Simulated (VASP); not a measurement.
From VASP inputs to the unnamed code: CuCl (rocksalt)

INCAR

```
LCHARG = .FALSE.
LREAL = .FALSE.
PREC = Accurate
NSW = 40
SIGMA = 0.02
ENCUT = 600
ISIF = 3
LASPH = .TRUE.
NBANDS = 16
LWAVE = .FALSE.
EDIFFG = -5E-3
NELM = 120
ISMEAR = -1
GGA = PE
EDIFF = 1E-7
IBRION = 2
```

KPOINTS

```
KPOINTS created by Atomic Simulation Environment
0
Gamma
8 8 8
0 0 0
```

POSCAR

```
Cu Cl
 1.0000000000000000
     0.0000000000000000    2.3824619999999999    2.3824619999999999
     2.3824619999999999    0.0000000000000000    2.3824619999999999
     2.3824619999999999    2.3824619999999999    0.0000000000000000
 Cu  Cl
   1   1
Cartesian
  0.0000000000000000  0.0000000000000000  0.0000000000000000
  2.3824619999999999  2.3824619999999999  2.3824619999999999
```

VASP ran with the recommended PBE PAW datasets (18 valence electrons in the cell).

Task: Translate these files to an unnamed-code input.

Result: 

```yaml
crystal:
  lattice:
    - [0.0, 2.382462, 2.382462]
    - [2.382462, 0.0, 2.382462]
    - [2.382462, 2.382462, 0.0]
  atoms:
    - { symbol: Cu, position: [0.0, 0.0, 0.0] }
    - { symbol: Cl, position: [0.5, 0.5, 0.5] }
kpoints:
  mp_grid: { grid: [8, 8, 8] }
hamiltonian:
  xc: pbe
scf:
  occupations: { method: fermi_dirac, width: 0.02 }
relax:
  f_tol: 0.005
  cell: {}
```

Other inputs would serve too.

|  | VASP | unnamed code |
| --- | --- | --- |
| relaxed cell vector lengths | 3.634, 3.634, 3.634 Å | 3.633, 3.633, 3.633 Å |
| relaxed cell volume | 33.92 Å³ | 33.92 Å³ |

The two codes use different PAW datasets and cutoffs. VASP's cell holds 18 valence electrons and the unnamed code's 26.

Time and hardware: the PBE relaxation behind this (2 atoms in its input) needed 29 s on one MPI rank of Intel Xeon Platinum 8488C. Launch command: `mpirun -np 1 vasp_std`. The host was shared with other jobs, which can slow a run.
